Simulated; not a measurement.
The cell below belongs to a search over invented structures; it isn't taken from experiment.

Input and command of a plane-wave DFT calculation:

```yaml
crystal:
  lattice:
    - [3.2960946672, 0.0, 0.0]
    - [-1.6480473336, 2.8545017151, 0.0]
    - [0.0, 0.0, 7.105494732]
  atoms:
    - { symbol: Ni, position: [0.3333333333, 0.6666666667, 0.2946285419] }
    - { symbol: Ni, position: [0.6666666667, 0.3333333333, 0.7053714581] }
    - { symbol: Se, position: [0.0, 0.0, 0.5] }
    - { symbol: F, position: [0.6666666667, 0.3333333333, 0.1662768797] }
    - { symbol: F, position: [0.3333333333, 0.6666666667, 0.8337231203] }
basis:
  ecutwfc: 420
kpoints:
  mp_grid: { grid: [12, 12, 6] }
hamiltonian:
  xc: pbe
scf:
  occupations: { method: gaussian, width: 0.01 }
output:
  forces: true
  stress: true
  eigenvalues: true
  write_density: true
  write_potential: true
  elf: true
  volumetric_format: npy
relax:
  adjacent_minimum: "off"
  f_tol: 0.01
  max_steps: 80
  cell: { stress_tol: 0.05 }
```

```bash
dft run input.yaml --threads 1 --pin off --max-ram 2560MiB --backend cpu --events-out ev --progress --plain --runs-dir out
```

Processor: Arm Neoverse V1, 1 thread, on a host shared with other jobs.

Problem. Estimate time, memory and problem size.

Solution. About 3.4 min, peak memory 0.5 GiB. It solves 40 bands at 100 k points (after reduction by symmetry) with about 1393 plane waves (on the last cell), in 84 SCF iterations over 11 ionic steps.
